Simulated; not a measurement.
Structure types of BP were relaxed at one common pressure (all-electron LAPW under PBE, scalar-relativistic, no spin polarisation, zero temperature). They take these volumes:

| type | space group | V (Å³/atom) |
| --- | --- | --- |
| rocksalt | Fm-3m | 8.68 |
| CsCl | Pm-3m | 8.44 |
| zincblende | F-43m | 10.13 |
| wurtzite | P6_3mc | 10.13 |
| NiAs | P6_3/mmc | 8.87 |

Question: At about which pressure, and is the densest type also the lowest in enthalpy?

Answer: 32 GPa. The densest is CsCl, and it is 1499 meV/atom above zincblende: its gain in pV doesn't pay for its higher energy here.

Timing: 5 timed runs behind this (inputs of 2 to 4 atoms) took 10 to 25 s of wall time each (median 14 s), on one thread of Intel Xeon 6975P-C (Granite Rapids). The hosts were shared with other jobs. The program was a development build.
